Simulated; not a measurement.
# Polymorphs of In2SiS5

Theory: DFT PBE, scalar-relativistic, plane waves, PAW. All cells share a 420 eV cutoff and Γ-centred k meshes spaced at most about 0.3 Å⁻¹ (2π included). No spin polarisation.

Energies over the elements count from the elements' standard structures at the same level, with no fitted energy shifts.

These are static total energies at zero pressure. The comparison covers the computed candidates alone. No dispersion correction is applied, so the spacing and binding between layers, chains or molecules are poorly described (P-3m1), and this can change margins and order among such cells. Kohn–Sham gaps at this level usually fall short of measured ones. The reference form of S is held partly by dispersion forces, which this level lacks.

Invented guesses were relaxed alike, and ends that match in structure were merged. ΔE counts from the first row. Coordination counts S atoms around In and Si (those within 1.25 times the shortest such distance or 1.15 times the sum of covalent radii, 1.27 where that leaves under three; a plus sign parts nearer from farther groups). The ends were matched against large subsets of the Crystallography Open Database and the Materials Project, so a missing match doesn't prove that a structure is unreported.

| # | reached from | type and space group | atoms | Å³/atom | coordination | ΔE (meV/atom) | gap on mesh (eV) | in databases |
| --- | --- | --- | --- | --- | --- | --- | --- | --- |
| 1 | a cell proposed by chemical analogy | C2 (No. 5) | 8 | 26.9 | In 4, Si 4 | 0 | 1.47 | no match |
| 2 | a cell proposed by chemical analogy | P-3m1 (No. 164) | 8 | 24.5 | In 3+3, Si 6 | 139 | 0.69 | no match |
| 3 | a cell proposed by chemical analogy | Cmcm (No. 63) | 16 | 23.5 | In 6, Si 4+2 | 178 | 0.65 | no match |

The lowest: Space group C2 (No. 5), monoclinic, a = 11.408 Å, b = 5.687 Å, c = 8.297 Å, β = 126.9°. Around In lie 4 S at 2.41–2.60 Å; around Si lie 4 S at 2.10–2.20 Å; S on a site of symmetry 1 has 1 Si at 2.10 Å and 1 In at 2.47 Å; S on a site of symmetry 2 has 2 In at 2.41 Å; S on a second site of symmetry 1 is surrounded by 1 Si at 2.20 Å and 2 In at 2.58–2.60 Å. Its energy over the elements is −0.557 eV/atom. Whether it is stable depends on the other phases of the system, which aren't compared here. An observed structure of this formula, if there is one, may be missing.

```cif
data_structure
_symmetry_space_group_name_H-M 'C2'
_symmetry_Int_Tables_number 5
_cell_length_a 11.4082
_cell_length_b 5.6875
_cell_length_c 8.2968
_cell_angle_alpha 90.000
_cell_angle_beta 126.937
_cell_angle_gamma 90.000
_cell_volume 430.29
loop_
_atom_site_label
_atom_site_type_symbol
_atom_site_symmetry_multiplicity
_atom_site_Wyckoff_symbol
_atom_site_fract_x
_atom_site_fract_y
_atom_site_fract_z
_atom_site_occupancy
In1 In 4 c 0.91323 0.49354 0.21320 1
Si1 Si 2 a 0.00000 0.97824 0.00000 1
S1 S 4 c 0.90782 0.79211 0.72993 1
S2 S 2 b 0.00000 0.24361 0.50000 1
S3 S 4 c 0.67808 0.72842 0.09427 1
```

The second: Space group P-3m1 (No. 164), trigonal, a = 3.636 Å, c = 17.125 Å. In has 3 S at 2.49 Å and 3 S at 2.79 Å; Si is surrounded by 6 S at 2.44 Å; S on a site of symmetry 3m is surrounded by 3 Si at 2.44 Å; around S on a second site of symmetry 3m lie 3 In at 2.49 Å; 1 more site not described. Counting S atoms around In and Si, the first has In 4, Si 4 and the second has In 3+3, Si 6. Cells relaxed within their symmetry can be saddle points.

```cif
data_structure
_symmetry_space_group_name_H-M 'P-3m1'
_symmetry_Int_Tables_number 164
_cell_length_a 3.6365
_cell_length_b 3.6365
_cell_length_c 17.1254
_cell_angle_alpha 90.000
_cell_angle_beta 90.000
_cell_angle_gamma 120.000
_cell_volume 196.13
loop_
_atom_site_label
_atom_site_type_symbol
_atom_site_symmetry_multiplicity
_atom_site_Wyckoff_symbol
_atom_site_fract_x
_atom_site_fract_y
_atom_site_fract_z
_atom_site_occupancy
In1 In 2 d 0.33333 0.66667 0.39266 1
Si1 Si 1 a 0.00000 0.00000 0.00000 1
S1 S 2 d 0.66667 0.33333 0.92793 1
S2 S 2 d 0.66667 0.33333 0.31423 1
S3 S 1 b 0.00000 0.00000 0.50000 1
```

Some candidate types were left out of the draw beforehand, so a known form may be missing.
